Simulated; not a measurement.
# NbTe2 (P-3m1): further runs

Runs on NbTe2. Level: PBEsol. Tasks: single point.

Program: an electronic-structure code. These are calculated values, not measurements. Logs are shortened: lines on timing, memory, paths and dates and some standing lists are left out, and cuts for length are marked.

## 1. The structure

The structure is trigonal, space group P-3m1 (No. 164). The conventional cell has a = 4.063 Å, b = 4.063 Å, c = 6.554 Å, α = 90.00°, β = 90.00°, γ = 120.00°. Around Nb (site symmetry -3m) lie 6 Te at 2.87 Å. Te (site symmetry 3m) has 3 Nb at 2.87 Å as nearest neighbours.

Measurements of this composition are mostly on another form, of space group No. 12.

## 2. Single point, PBEsol, collinear spin, random start

Input file input.yaml:

```yaml
crystal:
  lattice:
    - [4.06289931, 0.0, 0.0]
    - [-2.03144965, 3.51857401, 0.0]
    - [0.0, 0.0, 6.55429983]
  atoms:
    - { symbol: Nb, position: [0.0, 0.0, 0.0], spin: -0.18 }
    - { symbol: Te, position: [0.3333333333, 0.6666666667, 0.252] }
    - { symbol: Te, position: [0.6666666667, 0.3333333333, 0.748] }
hamiltonian:
  xc: pbesol
  pseudopotentials: { kind: paw }
magnetization:
  spin_polarized: true
kpoints:
  mp_grid: { grid: [5, 5, 3] }
scf:
  occupations: { method: gaussian, width: 0.05 }
output:
  forces: true
  stress: true
  eigenvalues: true
```

Potentials or basis: built-in PAW.

Launch:

```sh
$ dft run input.yaml --threads 2 --pin off --max-ram 5632MiB --backend cpu --events-out ev --progress --plain --runs-dir out
```

What it wrote:

```text
Warning: RAYON_NUM_THREADS=2 ignored (pool sized by the plan → 2); use --threads N
Engine: dft, aarch64-unknown-linux-gnu
Pseudopotentials: kind: paw
Pseudopotential: Nb, paw, valence charge 13, recommended cutoff 420 eV (normal), Nb.paw
Pseudopotential: Te, paw, valence charge 16, recommended cutoff 420 eV (normal), Te.paw
Functional definition: PBEsol
  exchange = pbesol_x
  correlation = pbesol_c
Crystal: 3 atoms, lattice volume = 93.698 Å³
Basis set: ecut = 420 eV, 1809 PW (Γ), exchange–correlation on 60×60×90 points (8 copies of the dense FFT grid, shifted against one another)
Bands: 28, of which v1, the nominal top of the filled ones, is band 23 counted from 1 (22 counted from 0)
Symmetry: 12 space group operations
Space group: P-3m1 (ITA 164), of the structure as read, at distance tolerance 4.5e-5 Å
Magnetic group: BNS 164.85 (UNI 1315), of the structure as read, at distance tolerance 4.5e-5 Å
k-points: 12 of 75
Non-local potential: Nb, projectors of the file, l = 0: 3, l = 1: 2, l = 2: 2, l = 3: 1
Non-local potential: Te, projectors of the file, l = 0: 2, l = 1: 2, l = 2: 2, l = 3: 2
PAW form: soft (Blöchl's): semilocal exchange-correlation on the pseudo side does not see the compensation charge
PAW frozen core: Nb, regenerated for the run's functional, and the local potential with it (the file was generated under x = pbe(κ = 0.804, μ = 0.2195149727645171), c = pbe(β = 0.06672455060314922))
PAW frozen core: Te, regenerated for the run's functional, and the local potential with it (the file was generated under x = pbe(κ = 0.804, μ = 0.2195149727645171), c = pbe(β = 0.06672455060314922))
PAW one-centre angular grid: Nb, 590 points (default); XC on 64 Gauss nodes
PAW one-centre angular grid: Te, 590 points (default); XC on 64 Gauss nodes
Initial density: superposition of atomic densities (chi_scale 0.1, normalization cell)
Starting moments: Σ|m| = 0.18 μB on 1 of 3 sites
Initial wavefunctions: pseudopotential atomic-orbital guess
Functional: x = pbesol(κ = 0.804, μ = 0.12345679012345678), c = pbesol(β = 0.046)
SCF iter   1: F=—  HF=-18299.242578 eV  |F-HF|=—  |Δ(HF+E_count)|=         —  Δρ=2.29e-2 (↑2.05e-2 ↓2.29e-2)  dr2=2.91e0  dr2_m=2.32e-3  M=-0.064 μB ∫|m|=0.076 μB  β_m=0.30  ethr=3.10e-3  ⟨swp⟩=6.3  Hψ=3088  notcnv=0
Mixer restart at iter 1: flushing history
preconditioner: auto → Kerker (q_TF=auto, 2.414 Å⁻¹)  [metal: Δε(μ)=0.026 eV  Ē_g=7.006 eV  σ=0.050 eV  W_gap=0.29  n_scr=22 (ndim 8)  ℏωp=15.8 eV  f_vac=0.018  D(μ)=2.77/eV (n_scr^D=22)]
spin=Collinear: Kerker preconditioning applied to the charge; magnetization (m = ρ↑ − ρ↓) channel mixes plain (no charge-response kernel on spin).
SCF iter   2: F=—  HF=-18299.295391 eV  |F-HF|=—  |Δ(HF+E_count)|=   5.28e-2  Δρ=1.68e-2 (↑1.49e-2 ↓1.68e-2)  dr2=1.49e0  dr2_m=1.56e-3  M=-0.046 μB ∫|m|=0.056 μB  β_m=0.65  ethr=3.10e-3  ⟨swp⟩=2.0  Hψ=973  notcnv=0  defer=16
SCF iter   3: F=—  HF=-18299.062178 eV  |F-HF|=—  |Δ(HF+E_count)|=   2.33e-1  Δρ=3.66e-3 (↑3.66e-3 ↓3.45e-3)  dr2=7.65e-2  dr2_m=4.38e-5  M=-0.010 μB ∫|m|=0.016 μB  β_m=0.82  ethr=3.10e-3  ⟨swp⟩=3.0  Hψ=1157  notcnv=0  defer=20
SCF iter   4: F=—  HF=-18299.117806 eV  |F-HF|=—  |Δ(HF+E_count)|=   5.56e-2  Δρ=1.29e-3 (↑1.29e-3 ↓1.18e-3)  dr2=2.35e-2  dr2_m=2.37e-5  M=-0.008 μB ∫|m|=0.013 μB  β_m=0.91  ethr=1.70e-4  ⟨swp⟩=3.0  Hψ=1410  notcnv=0  defer=20
SCF iter   5: F=—  HF=-18299.114079 eV  |F-HF|=—  |Δ(HF+E_count)|=   3.73e-3  Δρ=6.05e-4 (↑5.61e-4 ↓6.05e-4)  dr2=4.65e-3  dr2_m=4.81e-6  M=-0.003 μB ∫|m|=0.006 μB  β_m=0.89  ethr=5.22e-5  ⟨swp⟩=3.0  Hψ=1294  notcnv=0  defer=20
SCF iter   6: F=—  HF=-18299.113627 eV  |F-HF|=—  |Δ(HF+E_count)|=   4.52e-4  Δρ=2.67e-4 (↑2.65e-4 ↓2.67e-4)  dr2=6.44e-4  dr2_m=2.04e-7  M=0.000 μB ∫|m|=0.001 μB  β_m=0.95  ethr=1.03e-5  ⟨swp⟩=2.9  Hψ=1191  notcnv=0  defer=20
SCF iter   7: F=—  HF=-18299.113597 eV  |F-HF|=—  |Δ(HF+E_count)|=   2.99e-5  Δρ=8.90e-5 (↑8.82e-5 ↓8.90e-5)  dr2=7.82e-5  dr2_m=5.27e-9  M=0.000 μB ∫|m|=0.000 μB  β_m=0.97  ethr=1.43e-6  ⟨swp⟩=2.0  Hψ=876  notcnv=0  defer=20
SCF iter   8: F=—  HF=-18299.113611 eV  |F-HF|=—  |Δ(HF+E_count)|=   1.36e-5  Δρ=5.70e-5 (↑5.07e-5 ↓5.70e-5)  dr2=3.47e-5  dr2_m=1.44e-8  M=0.000 μB ∫|m|=0.000 μB  β_m=0.97  ethr=1.74e-7  ⟨swp⟩=2.0  Hψ=878  notcnv=0  defer=20
SCF iter   9: F=—  HF=-18299.113614 eV  |F-HF|=—  |Δ(HF+E_count)|=   3.12e-6  Δρ=1.80e-5 (↑1.46e-5 ↓1.80e-5)  dr2=2.28e-6  dr2_m=8.07e-9  M=0.000 μB ∫|m|=0.000 μB  β_m=0.99  ethr=7.71e-8  ⟨swp⟩=2.0  Hψ=823  notcnv=0  defer=20
SCF iter  10: F=—  HF=-18299.113615 eV  |F-HF|=—  |Δ(HF+E_count)|=   1.05e-6  Δρ=1.59e-5 (↑1.59e-5 ↓1.58e-5)  dr2=2.82e-6  dr2_m=8.77e-11  M=-0.000 μB ∫|m|=0.000 μB  β_m=0.99  ethr=5.07e-9  ⟨swp⟩=2.0  Hψ=940  notcnv=0  defer=20
SCF iter  11: F=—  HF=-18299.113615 eV  |F-HF|=—  |Δ(HF+E_count)|=   1.59e-7  Δρ=3.80e-6 (↑3.77e-6 ↓3.80e-6)  dr2=1.34e-7  dr2_m=2.39e-11  M=-0.000 μB ∫|m|=0.000 μB  β_m=0.99  ethr=5.07e-9  ⟨swp⟩=2.0  Hψ=823  notcnv=0  defer=20
SCF iter  12: F=-18299.113615 eV  HF=-18299.113615 eV  |F-HF|=5.91e-8  |Δ(HF+E_count)|=   4.04e-8  Δρ=2.59e-6 (↑2.59e-6 ↓2.27e-6)  dr2=6.60e-8  dr2_m=3.00e-11  M=-0.000 μB ∫|m|=0.000 μB  ethr=2.22e-10  ⟨swp⟩=8.5  Hψ=2640  notcnv=0
SCF 1 converged in 12 iterations: F = -18299.113615 eV  dr2 = 6.60e-8
WARN: the starting moments were not kept: the SCF closed with an absolute magnetisation of 2.1e-5 μB, where they sum to 0.18 μB in size (1 site). That is at most 0.1 of that sum. Measured as dr2_m measures the in/out step, that magnetisation stands 4.7e-11 eV from none, at or under the dr2_threshold of 1.0e-7 eV: it is no larger than a step whose dr2_m would equal this threshold. The system may hold no moment; this SCF shows only that its start led to no more than that. To try another start: raise the starting moments (crystal.atoms[].spin, magnetization.per_species, magnetization.initial_magnetization, or on a non-collinear deck that types none of these the spinor_matrix: blocks that start its atoms; where the total moment is fixed, keep their sum and leave initial_magnetization as it is; typed ones take the place of any that the run laid by itself, positive ones on a crystal's lanthanoids without a Hubbard term where scf.initial_density.shell_occupations: [] is typed) or, if the notice of its spin-set hold's release reads "site moments contracting" or "site moments show no strong build", lengthen the hold (scf.mixing.spin_hold: { on: { confirm: 4 } }). Each may lead to a state that holds a moment. A second SCF, from the converged charge density, with the starting moments and any scf.initial_density.shell_occupations laid on it anew, would have followed, and was not run: the deck does not ask for one (magnetization.retry_lost_moments is false, the default). To let it run, set magnetization.retry_lost_moments: true and run the deck again, where that key's refused combinations let it; where memory then withholds it, that run's warning says so.
SCF converged after 12 iterations
Magnetization: -0.0000 μB (22.5000 up, 22.5000 down)
Absolute magnetization: 0.0000 μB (∫|ρ↑−ρ↓|, with the PAW one-centre terms)
Spin contamination: 0.0000 ħ² per cell (⟨S²⟩ above its minimum at these occupations)
Per-site moments (μB) at R_I (Å): [(-1.0663973660576241e-5, 1.1834108224627575), (2.0925688292504007e-6, 1.1834108224627577), (2.0925688292894964e-6, 1.1834108224627575)]
Free energy (F): -18299.113615 eV
Harris-Foulkes:  -18299.113615 eV  (|F-HF|=5.91e-8)
Internal energy: -18299.110387 eV  (E = F + TS)
E sigma→0 (E₀):  -18299.112001 eV
Entropy (-TS):   -0.003228 eV (-1.076 meV/atom)
Fermi energy:    9.203665 eV
--- Per-component energies (eV) ---
  E_band       = -694.219027
  E_kinetic    = 749.182639
  E_local      = -3804.962264  (includes V_loc(G=0)·N_el)
  E_nonlocal   = -493.654500
  E_hartree    = 2070.834250
  E_xc         = -417.912952
  E_vxc        = -416.514433  (∫ρ·V_xc dr)
  E_paw        = -12187.662074  (= ΣΔE_a)
  E_vpaw       = -869.934821  (= ΣTr[D̂ρ^β])
  E_aug_tail   = -0.000339  (compensation charges beyond the density's cutoff)
  E_ewald      = -4215.873486
  E_core_change = 0.938339  (= ΣΔE_core)
  E_smearing   = -0.003228  (= −TS)
  E_closure    = 0.000000  (closes the sum)
  Σ components = -18299.113615   (vs F -18299.113615, Δ=0.00e0)
--- Forces (eV/Å), atoms counted from 1 ---
  atom   1  Nb     0.00000000     0.00000000     0.00000000
  atom   2  Te    -0.00000000     0.00000000     0.03605218
  atom   3  Te     0.00000000    -0.00000000    -0.03605218
  max |Σ_I F_I| component: 2.31e-18 eV/Å
--- Stress (GPa, compression-positive) ---
       -9.225682       0.000000      -0.000000
        0.000000      -9.225682       0.000000
       -0.000000       0.000000      -1.381944
  P = ⅓ Tr σ = -6.6111 GPa (-66.111 kbar)
--- Band table (eV; the first three rows and the last of 24) ---
  k-point 0 ↑: bands = ["-46.4660", "-27.3393", "-27.3393", "-27.3360", "-27.3360", "-27.3196", "-27.3196", "-27.3175", "-27.3175", "-27.3081", "-27.3073", "-22.5515", "-22.5515", "-22.4255", "-2.8316", "-1.4386", "4.3387", "6.3948", "6.3948", "8.9655", "8.9655", "9.3603", "9.3603", "9.4401", "9.4894", "12.2515", "12.2515", "13.2987"]
  k-point 1 ↑: bands = ["-46.4660", "-27.3401", "-27.3401", "-27.3353", "-27.3353", "-27.3193", "-27.3193", "-27.3178", "-27.3178", "-27.3079", "-27.3075", "-22.5515", "-22.5515", "-22.4255", "-2.6218", "-1.7907", "5.1815", "6.4317", "6.4317", "7.6695", "8.9524", "8.9524", "9.1860", "9.1860", "9.9354", "12.5834", "12.5834", "13.5884"]
  k-point 2 ↑: bands = ["-46.4653", "-27.3385", "-27.3383", "-27.3366", "-27.3348", "-27.3202", "-27.3199", "-27.3175", "-27.3170", "-27.3074", "-27.3066", "-22.5696", "-22.5552", "-22.4200", "-2.4955", "-1.4044", "4.8044", "5.9975", "6.5482", "7.0053", "8.0669", "8.7857", "9.1615", "9.9563", "10.0297", "11.9123", "12.2264", "14.5437"]
  k-point 11 ↓: bands = ["-46.4639", "-27.3386", "-27.3362", "-27.3344", "-27.3336", "-27.3199", "-27.3197", "-27.3190", "-27.3174", "-27.3055", "-27.3053", "-22.5969", "-22.5737", "-22.4085", "-1.5200", "-1.3797", "4.7520", "5.3572", "6.1642", "6.5480", "6.9725", "7.4166", "9.3572", "9.9062", "10.0481", "11.7142", "12.5436", "14.2596"]
```

Run time: 2.5 s. Hardware: 2 threads of Arm Neoverse V2, shared host; peak memory 0.38 GiB.

Results:

* Free energy: -18299.1136 eV
* Pressure: -6.6 GPa
* Largest force: 0.036 eV/Å
* Band gap on the k mesh: none (metal or under the smearing width)
* Net moment: 0.00 μB per cell
* Absolute moment: 0.00 μB per cell

Forces on the atoms (eV/Å):
```
Nb   0.000  0.000  0.000
Te   0.000  0.000  0.036
Te   0.000  0.000 -0.036
```

Stress tensor (GPa, compression positive):
```
-9.23  0.00  0.00
 0.00 -9.23  0.00
 0.00  0.00 -1.38
```

Levels at points of the mesh, in eV from the Fermi level:
Spin up:
```
           k point  band 20  band 21  band 22  band 23  band 24  band 25  band 26  band 27
(0.00, 0.00, 0.00)    -0.24    -0.24     0.16     0.16     0.24     0.29     3.05     3.05
```
Spin down:
```
           k point  band 20  band 21  band 22  band 23  band 24  band 25  band 26  band 27
(0.00, 0.00, 0.00)    -0.24    -0.24     0.16     0.16     0.24     0.29     3.05     3.05
```

Caveat: this functional lacks dispersion, which binds the layers, so the pressure and a relaxed spacing across them are unreliable; the PAW data sets come from PBE, with cores solved anew for the run's functional, which leaves a small shift of forces and pressure; the starting moments weren't kept. The run has no spin-orbit coupling, so splittings on Te are missing.

(Part 1 of 2 ends here.)
